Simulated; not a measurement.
# LuSe, relaxed from a PbO-type start to space group Pm-3m (read at 0.02 Å)

Computed with an electronic-structure code (plane waves, PAW, 420 eV cutoff): PBE, scalar-relativistic, no spin polarisation, 8×8×10 k-mesh, Gaussian smearing of 0.05 eV. The datasets are the program's generated set soft_2.

```yaml
crystal:
  lattice:
    - [4.93437, 0.00000, 0.00000]
    - [0.00000, 4.93437, 0.00000]
    - [0.00000, 0.00000, 3.48808]
  atoms:
    - { symbol: Lu, position: [0.50000, 0.00000, 0.49998] }
    - { symbol: Lu, position: [0.00000, 0.50000, 0.50002] }
    - { symbol: Se, position: [0.00000, 0.00000, 0.00000] }
    - { symbol: Se, position: [0.50000, 0.50000, 0.00000] }
```

This is a trial structure; measured cells of the compound in the Crystallography Open Database are in space group Fm-3m (rock salt).

Cell and atoms are those of this level's equilibrium.

The cell has space group Pm-3m (read at 0.01 Å). In it the stress is 0.00, 0.00, 0.00, 0.00, 0.00, 0.00 GPa and the largest force component 0.000 eV/Å. Each change below starts from this cell, without further relaxation. Stress is in GPa, positive in compression, in the order xx, yy, zz, yz, xz, xy; energies are counted from the cell above and are free energies with the smearing's entropy, which match forces and stress in a metal.

Problem. One atom was moved along a Cartesian axis, and these forces appeared. Which atom, and about how far?
| atom | Fx (eV/Å) | Fy | Fz |
| --- | --- | --- | --- |
| Lu1 | 0.000 | 0.000 | 0.025 |
| Lu2 | 0.000 | 0.000 | 0.024 |
| Se3 | 0.000 | 0.000 | -0.051 |
| Se4 | 0.000 | 0.000 | 0.002 |

Solution. Atom 3 (Se) is moved by 0.02 Å along z; the energy changes by 0.5 meV per cell.

Problem. What happens when atom 3 (Se) is moved by 0.12 Å along x?

Solution. The energy changes by 27.0 meV per cell, and the force on it along the shift is -0.474 eV/Å (−F/u = 3.95 eV/Å²). Stress: 0.38, 0.14, 0.11, 0.00, 0.00, 0.00.
| atom | Fx (eV/Å) | Fy | Fz |
| --- | --- | --- | --- |
| Lu1 | 0.214 | 0.000 | 0.000 |
| Lu2 | 0.088 | 0.000 | 0.000 |
| Se3 | -0.474 | 0.000 | 0.000 |
| Se4 | 0.172 | 0.000 | 0.000 |
In a harmonic crystal the energy would rise by −½F·u = ½ × 3.95 × 0.12² eV = 28.4 meV, close to the run's value; the rest is anharmonic or numerical.

Problem. What stress follows from an engineering strain of -1 % in yy, atoms carried along?

Solution. 0.91, 1.14, 0.48, 0.00, 0.00, 0.00 GPa; the energy changes by 3.0 meV per cell.
The change of the stress over the strain gives a clamped-atom stiffness of about 114 GPa for this component, a secant value that lies under the elastic constant in tension and over it in compression, by several per cent for each per cent of strain.
In a harmonic crystal the energy would rise by V(½Cε² − σ₀ε), with σ₀ the stress of the unstrained cell, = 3.0 meV, which matches.

Problem. What stress follows from an engineering strain of 2 % in zz, atoms carried along?

Solution. -0.91, -0.91, -2.71, 0.00, 0.00, 0.00 GPa; the energy changes by 15.0 meV per cell.
The change of the stress over the strain gives a clamped-atom stiffness of about 135 GPa for this component, a secant value that lies under the elastic constant in tension and over it in compression, by several per cent for each per cent of strain.
In a harmonic crystal the energy would rise by V(½Cε² − σ₀ε), with σ₀ the stress of the unstrained cell, = 14.4 meV, close to the run's value; the rest has the sign of the anharmonic part, which a secant stiffness overstates.

Problem. All atoms and the cell are disturbed at random:
```xyz
4
Lattice="4.9646 -0.0301 -0.0546 -0.0301 4.8938 0.0043 -0.0386 0.0030 3.5244" Properties=species:S:1:pos:R:3 pbc="T T T"
Lu    2.6014   -0.1424    1.7136
Lu   -0.1665    2.6167    1.6783
Se   -0.0050   -0.0833    0.0830
Se    2.4659    2.4757   -0.0009
```
Give the energy change, the stress and the forces.

Solution. 407.1 meV per cell; stress 2.81, 4.53, 0.55, -1.12, 0.13, -0.49 GPa.
| atom | Fx (eV/Å) | Fy | Fz |
| --- | --- | --- | --- |
| Lu1 | -1.017 | 1.167 | 0.152 |
| Lu2 | 1.059 | -1.555 | 0.574 |
| Se3 | 0.188 | 0.879 | -0.466 |
| Se4 | -0.231 | -0.492 | -0.260 |

Problem. All atoms and the cell are disturbed at random:
```xyz
4
Lattice="4.9798 -0.0582 -0.0121 -0.0582 4.9193 0.0060 -0.0085 0.0043 3.5111" Properties=species:S:1:pos:R:3 pbc="T T T"
Lu    2.3686   -0.0550    1.6692
Lu   -0.0166    2.5188    1.7662
Se    0.1260   -0.0564   -0.0118
Se    2.4352    2.4581    0.0814
```
Give the energy change, the stress and the forces.

Solution. 157.9 meV per cell; stress 1.01, 0.70, -0.13, 0.29, 0.60, 1.15 GPa.
```tsv
atom	Fx (eV/Å)	Fy	Fz
Lu1	0.846	0.330	0.391
Lu2	-0.333	-0.473	0.011
Se3	-0.740	0.325	-0.120
Se4	0.227	-0.181	-0.282
```

Scalar-relativistic only: spin–orbit splittings of the heavy atoms' levels are missing.

Cost: 7 timed runs behind this (PBE single point; inputs of 4 atoms) needed 13 s to 1.8 min of wall time each (median 65 s), on 2 threads of Arm Neoverse V1. Launch command: `dft run input.yaml --threads 2 --pin off --max-ram 2662MiB --backend cpu --events-out ev --progress --plain --runs-dir out`. The hosts were shared, so the times are rough. The program was a development build.
